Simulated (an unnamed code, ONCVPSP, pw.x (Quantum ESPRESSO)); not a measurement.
Equation-of-state test of one ONCV potential (boron)

B (Z = 5), optimised norm-conserving Vanderbilt (ONCV), made with ONCVPSP 4.0.1 (PBE, scalar-relativistic). Core [He], reference 2s2 2p1. Waves: 2s: rc 1.50 bohr, ncon 4, nbas 7, qcut 4.7 1/bohr, local; 2p: rc 3.65 bohr, ncon 4, nbas 8, qcut 3.4 1/bohr, 2 projectors, debl 2 Ha; d scattering state at 0.11 Ha: rc 3.80 bohr, ncon 4, nbas 7, qcut 2.9 1/bohr, 2 projectors, debl 0.8 Ha. Local part: the s channel. Core correction: Teter function, fcfact 5.75, rcfact 1.5.

Atomic tests: cutoffs needed: 10 Ha and 40 Ha (the cutoffs (Ha) at which the residual kinetic energy of the hardest occupied pseudo-wave falls to 1 and 0.1 mHa per electron); ghost test: no bound ghost flagged; no localised positive-energy state flagged; largest excitation error: +675 meV (all-electron minus pseudo) for 2s1 2p0, out of 4 test configurations.

Crystal test: fcc B in pw.x 7.5, no spin, 18³ k-points, Fermi–Dirac smearing 0.01 Ry, cutoffs 95/380 Ry. The reference is all-electron LAPW (unnamed code) with the same functional, mesh and smearing; V0 and B0 come from Birch–Murnaghan fits to the pressures at five volumes. Errors are pseudo minus all-electron; Δ is the rms difference of the E(V) curves that follow from these fits, minima aligned, over ±6 % about the mean V0. Mesh and smearing are coarse, so the numbers serve the comparison and aren't converged zero-temperature values; the lattice is a test structure that the element need not adopt.

All-electron: a0 = 2.867 Å (V0 = 5.89 Å³/atom), B0 = 270.8 GPa.

Question: How far does the potential miss the all-electron equation of state?

Answer: converged, but broken (pressure over 100 GPa off). The pressure does not cross zero within the volumes sampled, so no fit is given. The largest radius (3.80 bohr) exceeds half the bond length (1.92 bohr), so the spheres overlap, which is one possible source of error among others. The pseudo pressure rises with volume over the whole range, a mechanical instability. A pressure error of this size marks a broken potential; the numbers have no physical meaning.

```csv
V (Å³/atom),P all-electron (GPa),P pseudo (GPa)
5.603,14.83,-288.85
5.751,6.76,-274.85
5.898,-0.40,-260.99
6.045,-6.74,-247.38
6.193,-12.37,-234.13
```

Question: At the middle volume, how do free energy and pressure move when the wave cutoff is lowered (ecutrho kept at four times it)?

Answer:

| cutoff (Ry) | shift of F (meV/atom) | shift of P (GPa) |
| --- | --- | --- |
| 43 | +7.4 | -0.20 |
| 57 | +4.1 | +0.20 |
| 76 | +2.9 | -0.01 |

The run at the middle volume (195 k-points, 6 iterations) took about 6 s on one core of a shared host (AMD EPYC 9R45 96-Core Processor, 96 threads, 376 GiB, load 70).
